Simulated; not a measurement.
The elements of this relaxed trial crystal are hidden behind letters.

```
lattice vectors (Å)
   4.1676    0.0000    0.0000
   0.0000    4.1676    0.0000
   0.0000    0.0000   12.5452
fractional positions
X 0.5000 0.0000 0.8706
X 0.0000 0.5000 0.1294
Z 0.0000 0.5000 0.6268
Z 0.5000 0.0000 0.3732
Z 0.0000 0.0000 0.5000
Q 0.5000 0.5000 0.7388
Q 0.5000 0.5000 0.2612
Q 0.0000 0.0000 0.0000
```

Theory: DFT PBE, scalar-relativistic, plane waves, PAW. Cutoff 420 eV, Γ-centred 8×8×4 mesh (8-atom cell), Gaussian smearing of 0.10 eV, no spin polarisation.

```
Space group                              : P-4m2 (No. 115)
Conventional cell                        : a = 4.168 Å, c = 12.545 Å
Volume per atom                          : 27.24 Å³
Density                                  : 5.06 g/cm³
Formation energy                         : −0.11 eV/atom
Gap on the 8×8×4 mesh of the 8-atom cell : 0 eV (a metal)
```

Energies are uncorrected and count from the elements' standard states at the same level.

Question: X is a p-block element of period 5, Z is a p-block element of period 4 and Q is a p-block element of period 4. Which elements are they?

Answer: X = In, Z = Ga, Q = As, so the formula is In2Ga3As3. Density times volume gives a mean mass of 5.06 × 27.24/1.6605 = 83.0 u per atom, and this set has 82.9 u. In has 4 As at 2.64–2.66 Å; Ga on a site of symmetry 2mm is surrounded by 2 As at 2.51 Å and 2 Ga at 2.62 Å; around As on a site of symmetry 2mm lie 2 Ga at 2.51 Å and 2 In at 2.66 Å; 2 more sites not described. Swapping Ga and As leaves the mass as it is, so only the distances can place them.

A later test with randomly moved atoms came back to the same energy, though modes that don't fit the test's cell weren't probed. Another cell of the same search, in R3m, lies 89 meV/atom lower, so this cell isn't the stable form at this level.

Cost: 3 of the runs behind this (PBE cell relaxation; inputs of 8 atoms) took 37 s to 9.8 min of wall time each, on one thread of Intel Xeon 6975P-C (Granite Rapids). Launch command: `dft run input.yaml --threads 1 --pin off --max-ram 2560MiB --backend cpu --events-out ev --progress --plain --runs-dir out`. The hosts were shared, so the times are rough. The program was a development build.
